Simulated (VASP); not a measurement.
CF, 4 atoms in the cell. The cell holds a slab with vacuum, 4 atoms: a = 2.598 Å, b = 2.598 Å, c = 32.000 Å, α = 90.00°, β = 90.00°, γ = 120.00°. The cell was built by a generator and needn't be a form met in nature.

```yaml
Program: VASP 6.6.1
Task: single point
Functional: PBE
Dispersion: D3(BJ)
Potentials_or_basis: VASP PAW PBE potentials, release 64 (C, F)
Cutoff: 520 eV
k_mesh: 12 × 12 × 1
Occupations: gaussian, width 0.02 eV
Spin: no spin polarisation
Dipole_correction: yes
Further_INCAR_settings: ALGO = Normal; EDIFF = 1e-07; NBANDS = 19
```

Potentials or basis: VASP PAW PBE potentials, release 64 (C, F).

Command:

```sh
$ cat potpaw_PBE.64/C/POTCAR potpaw_PBE.64/F/POTCAR > POTCAR
$ mpirun -np 1 vasp_std > vasp.out
```

Hardware: 1 thread of Intel(R) Xeon(R) Platinum 8488C (Sapphire Rapids) (shared host).

How long does it take, and how much memory?

Wall time 94 s on 1 thread of Intel(R) Xeon(R) Platinum 8488C (Sapphire Rapids), with other jobs on the host, peak memory 0.32 GiB. Counts: scf iterations 22, k points 19.
